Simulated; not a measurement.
**fluorite-structured PaO₂**

Method: PBE+U (U_eff = 3 eV on Pa 5f), scalar-relativistic; collinear spin; PAW, 420 eV, Γ-centred 6×6×6 mesh, 0.05 eV Gaussian smearing; PAW files: the program's generated set soft_2.

```
Pa O
1.0
     0.00000    2.78669    2.78669
     2.78669    0.00000    2.78669
     2.78669    2.78669    0.00000
Pa O
1 2
Direct
  0.00000 0.00000 0.00000
  0.25000 0.25000 0.25000
  0.75000 0.75000 0.75000
```

The start was a prototype's sites filled with these elements; the Crystallography Open Database holds the compound in this structure.

Starting moments: Pa 0.9 μB on each such atom, all parallel.

Two runs on this cell, alike but for how the open shells were started and searched, both converged. The ends of their outputs, energies left out:

Run A:

```
Magnetization: 1.0000 μB (13.0000 up, 12.0000 down)
Absolute magnetization: 1.1469 μB (∫|ρ↑−ρ↓|, with the PAW one-centre terms)
Per-site moments (μB) at R_I (Å): [(0.76845, 0.99551), (-0.02814, 0.99551), (-0.02814, 0.99551)]
Entropy (-TS):   -0.003996 eV (-1.332 meV/atom)
Fermi energy:    15.685078 eV
--- Stress (GPa, compression-positive) ---
       -6.044048       0.000000       0.000000
        0.000000      -6.044048       0.000000
        0.000000       0.000000      -6.044048
  P = ⅓ Tr σ = -6.0440 GPa (-60.440 kbar)
--- Löwdin populations: 3 sites ---
  site symbol       q [e]    m [muB]
     0     Pa     12.0072     1.0906
     1      O      6.4599    -0.0468
     2      O      6.4599    -0.0468
--- Occupation matrices: 1 shell (run DFT+U table (all-electron-ortho-atomic); ε = 1.22e-3) ---
  Pa0 f_5F up     Tr n = 1.3361  λ = 0.044 0.044 0.044 0.143 0.354 0.354 0.354  [3× z(x2-y2) 0.33 (T2u 1.00) T2u(1.00) | xyz 1.00 (A2u 1.00) A2u(1.00) | 3× z3 0.33 (T1u 1.00) T1u(1.00)]
  Pa0 f_5F dn     Tr n = 0.3549  λ = 0.037 0.037 0.037 0.042 0.042 0.042 0.117  [3× z(x2-y2) 0.33 (T2u 1.00) T2u(1.00) | 3× z3 0.33 (T1u 1.00) T1u(1.00) | xyz 1.00 (A2u 1.00) A2u(1.00)]
```

Run B:

```
Magnetization: 1.0000 μB (13.0000 up, 12.0000 down)
Absolute magnetization: 1.0655 μB (∫|ρ↑−ρ↓|, with the PAW one-centre terms)
Per-site moments (μB) at R_I (Å): [(0.82879, 0.99551), (-0.00657, 0.99551), (-0.00657, 0.99551)]
Fermi energy:    15.469211 eV
--- Stress (GPa, compression-positive) ---
        0.721135       0.016339       2.278133
        0.016319      -0.168370      -0.002297
        2.277655      -0.002277      -0.529254
  P = ⅓ Tr σ = 0.0078 GPa (0.078 kbar)
--- Löwdin populations: 3 sites ---
  site symbol       q [e]    m [muB]
     0     Pa     11.9518     1.0218
     1      O      6.4858    -0.0134
     2      O      6.4858    -0.0134
--- Occupation matrices: 1 shell (run DFT+U table (all-electron-ortho-atomic); ε = 2.00e-2, under-converged) ---
  Pa0 f_5F up     Tr n = 1.3271  λ = 0.040 0.041 0.044 0.049 0.051 0.124 0.978  [5× yz2 0.20 (T2u 0.54) T2u(0.54) | xyz 1.00 (A2u 1.00) A2u(1.00) | x(x2-3y2) 0.28 (T1u 0.71) T1u(0.71)]
  Pa0 f_5F dn     Tr n = 0.3486  λ = 0.035 0.036 0.037 0.040 0.044 0.044 0.113  [6× z3 0.17 (T2u 0.50) T2u(0.50) | xyz 1.00 (A2u 1.00) A2u(1.00)]
```

(1) Which run ended in a state above the other, and by how much?

(2) How was each started, and what does that suggest?

Answers:

(1) Run A, by 182 meV/atom. The Hubbard penalty (U/2) Σ λ(1 − λ), summed over the shells' natural occupations, is 1.90 eV in it and 1.01 eV in the other, beside a total difference of 0.54 eV a cell: fractional occupations explain most of it. It is metallic, while the lower state has a gap of 1.10 eV. In the program's symmetry labels (of the site's group or the nearest higher one, in the neighbours' frame), the partly filled channel of Pa holds 1.1 in T1u in the higher state and 0.8 in T1u, 0.4 in T2u in the lower.

(2) The higher one: from atoms, symmetry kept, no search for lower states. The lower one: carried from the relaxation. That state was reached by 1 of 5 converged starts: carried from the relaxation. Convergence alone doesn't show that the lowest state was found, so several starts are run and the lowest energy is kept. Here keeping the full symmetry without a search trapped the shell.

λ are the eigenvalues of the shell's occupation matrix; the brackets give the leading real orbital and the representation of each set, with weights.

Spin–orbit coupling, which matters for such heavy elements, is left out. The order of the orbitals lowers the symmetry, along an axis that is one of several equivalent ones. Site moments are of spin, integrated over atomic spheres.

The cell was relaxed in the lower state; the higher one stands under stress here and would win part of the difference back by relaxing.

Both runs describe Pa(IV) with one unpaired 5f electron; they differ in how that electron is distributed. In the cube of oxygens, the xyz orbital points at the ligands and is pushed up, leaving the T1u triplet lowest. With full symmetry kept, one electron must be shared equally among three degenerate orbitals, which gives a metal by construction. Once the symmetry is broken, the electron can settle in essentially one orbital, and the on-site repulsion separates it from the empty ones, opening the 1.10 eV gap. The metallic result is therefore no evidence that PaO₂ conducts; the gapped state is the one expected of a localised 5f¹ oxide.

The lower state has almost no net pressure but keeps a shear stress of about 2.278 GPa, which suggests that the occupied orbital would distort the cubic cell in a Jahn–Teller manner. With a single Pa in the cell, every site must carry the same orbital and spin direction, so the preferred orbital or magnetic order remains open.

Time and hardware: 5 of the runs behind this (inputs of 3 atoms) took 2.9 to 47 s of wall time each (median 30 s), on 2 threads (processor not recorded). Launch command: `dft run input.yaml --threads 2 --pin off --max-ram 2662MiB --backend cpu --events-out ev --progress --plain --runs-dir out`. The program was a development build.
